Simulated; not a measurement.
Forms of Ti₂Ge₅Ru: one energy to predict

Method: DFT PBE, scalar-relativistic, plane waves, PAW. All cells share a 420 eV cutoff and Γ-centred k meshes spaced about 0.3 Å⁻¹ or finer (0.25 for metals, 2π included). No spin polarisation.

All energies are static (0 K, no zero-point motion). Rows are sorted by volume; energies count from the lowest form computed. Coordination counts Ge atoms around Ru and Ti (those within 1.25 times the shortest such distance or 1.15 times the sum of covalent radii, 1.27 where that leaves under three; a plus sign parts nearer from farther groups; a slash parts the counts of unlike sites).

```
row    form    source  atoms     coordination  V (Å³/atom)  gap on mesh (eV)  ΔE (meV/atom)
  1  P4/mmm  invented      8    Ti 8/12, Ru 8         16.1                 0              ?
  2  P4/mbm  invented     16      Ti 10, Ru 8         16.3                 0              0
  3  P4/mmm  invented      8  Ti 10/8+4, Ru 8         16.4                 0            131
  4    Amm2  invented      8  Ti 4+4/12, Ru 5         16.5                 0             85
  5    P4mm  invented      8    Ti 8/12, Ru 4         16.7                 0             94
```

The cell of row 1:

Space group P4/mmm (No. 123). a = 4.188 Å, b = 4.188 Å, c = 7.338 Å, α = 90.00°, β = 90.00°, γ = 90.00°
| atom | site | symmetry | x | y | z |
| --- | --- | --- | --- | --- | --- |
| Ti | 1a | 4/mmm | 0.0000 | 0.0000 | 0.0000 |
| Ti | 1b | 4/mmm | 0.0000 | 0.0000 | 0.5000 |
| Ge | 4i | 2mm. | 0.0000 | 0.5000 | 0.7709 |
| Ge | 1d | 4/mmm | 0.5000 | 0.5000 | 0.5000 |
| Ru | 1c | 4/mmm | 0.5000 | 0.5000 | 0.0000 |

Problem. Estimate the missing energy, and say where the row ranks.

Solution. 24 meV/atom, which puts it above row 2 and below row 4. Counting Ge atoms around Ru and Ti, row 1 has Ti 8/12, Ru 8 and the lowest form (row 2) has Ti 10, Ru 8.

An observed structure of this formula, if there is one, may be missing.

For metals, differences of a few meV/atom aren't resolved. A magnetic state wasn't ruled out in cells without spin, among them P4mm. Cells relaxed within their symmetry can be saddle points. Some candidate types were left out of the draw beforehand, so a known form may be missing.

At 24 meV/atom, the densest cell is second to P4/mbm, so compactness alone doesn't set the order. Rows 1 and 5 share the Ti counts 8/12, but the form with Ru 8 lies well below the one with Ru 4. This suggests that more extensive Ru d–Ge p bonding helps, though the rest of the framework changes too. Row 3 breaks any simple rule: it also has Ru 8, yet is highest in energy.

The cell of row 1 hints at why it doesn't win. Ru and the Ti at the origin centre identical prisms of Ge, so symmetry forces their Ru–Ge and Ti–Ge contacts to be equal, although Ti is the larger atom. The other Ti sits in a roomier 12-fold cage. P4/mbm, with Ti 10 throughout, probably avoids much of this size mismatch. The ranking compares forms of one composition only, and doesn't show that any of them would resist decomposition into elemental, binary or other ternary phases.

Cost: 10 of the runs behind this (PBE cell relaxation; inputs of 8 to 16 atoms) took 84 s to 20 min of wall time each (median 3.5 min), on one thread of Intel Xeon at 2.5 GHz (Skylake/Cascade Lake). Launch command: `dft run input.yaml --threads 1 --pin off --max-ram 2560MiB --backend cpu --events-out ev --progress --plain --runs-dir out`. The hosts were shared, so the times are rough. The program was a development build.
